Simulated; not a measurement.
Level of theory: DFT PBE, scalar-relativistic, plane waves, PAW. Settings: cutoff 420 eV, Γ-centred meshes spaced at most about 0.3 Å⁻¹, and about 0.25 Å⁻¹ or finer for metals (2π included), Gaussian smearing. No spin polarisation.

These are static total energies at zero pressure.

Compare these two cells of Be₂ZnSe₃, each relaxed at this level.

A.

```cif
data_structure
_symmetry_space_group_name_H-M 'P1'
_symmetry_Int_Tables_number 1
_cell_length_a 3.6787
_cell_length_b 6.4391
_cell_length_c 10.3006
_cell_angle_alpha 85.204
_cell_angle_beta 87.051
_cell_angle_gamma 82.372
_cell_volume 240.79
loop_
_atom_site_label
_atom_site_type_symbol
_atom_site_symmetry_multiplicity
_atom_site_Wyckoff_symbol
_atom_site_fract_x
_atom_site_fract_y
_atom_site_fract_z
_atom_site_occupancy
Be1 Be 1 a 0.28642 0.33518 0.93947 1
Be2 Be 1 a 0.26333 0.06298 0.58338 1
Be3 Be 1 a 0.66619 0.16709 0.27917 1
Be4 Be 1 a 0.67887 0.84402 0.79425 1
Zn1 Zn 1 a 0.05982 0.64253 0.39675 1
Zn2 Zn 1 a 0.06321 0.88285 0.07700 1
Se1 Se 1 a 0.78772 0.25807 0.06416 1
Se2 Se 1 a 0.82783 0.84750 0.57805 1
Se3 Se 1 a 0.14543 0.26550 0.38882 1
Se4 Se 1 a 0.20240 0.68909 0.88870 1
Se5 Se 1 a 0.55224 0.82316 0.25070 1
Se6 Se 1 a 0.46654 0.18201 0.75955 1
```

B.

```cif
data_structure
_symmetry_space_group_name_H-M 'P-4m2'
_symmetry_Int_Tables_number 115
_cell_length_a 3.4698
_cell_length_b 3.4698
_cell_length_c 11.9541
_cell_angle_alpha 90.000
_cell_angle_beta 90.000
_cell_angle_gamma 90.000
_cell_volume 143.92
loop_
_atom_site_label
_atom_site_type_symbol
_atom_site_symmetry_multiplicity
_atom_site_Wyckoff_symbol
_atom_site_fract_x
_atom_site_fract_y
_atom_site_fract_z
_atom_site_occupancy
Be1 Be 2 g 0.00000 0.50000 0.56717 1
Zn1 Zn 1 a 0.00000 0.00000 0.00000 1
Se1 Se 2 g 0.00000 0.50000 0.38301 1
Se2 Se 1 b 0.50000 0.50000 0.00000 1
```

**Question.** Which would you expect to be lower, and how large is the difference?

**Answer.** A is lower, by 0.31 eV/atom. A has space group P1 (No. 1), 20.1 Å³/atom and a gap of 0.91 eV on its mesh; B has space group P-4m2 (No. 115), 24.0 Å³/atom and no gap. Counting Se atoms around Be and Zn (those within 1.25 times the shortest such distance or 1.15 times the sum of covalent radii; a plus sign parts nearer from farther groups), A has Be 4, Zn 4 and B has Be 1+4, Zn 4. In A, Be on its first site is surrounded by 4 Se at 2.20–2.28 Å; Zn on its first site has 4 Se at 2.41–2.62 Å; Se on its first site is surrounded by 3 Be at 2.27–2.28 Å and 1 Zn at 2.49 Å; 9 more sites not described. In B, Be has 1 Se at 2.20 Å and 4 Se at 2.52 Å; Zn is surrounded by 4 Se at 2.45 Å; Se on a site of symmetry 2mm is surrounded by 1 Be at 2.20 Å and 4 Be at 2.52 Å; 1 more site not described. Origin: A, invented, then shaken at random and relaxed again; B, invented.

Weakly bound directions are ill-defined at this level, which has no dispersion term (P-4m2), and this can change margins and order among such cells. Kohn–Sham gaps at this level usually fall short of measured ones. The zero gap of P-4m2 may come from the functional, which often closes small gaps. Cells relaxed within their symmetry can be saddle points.
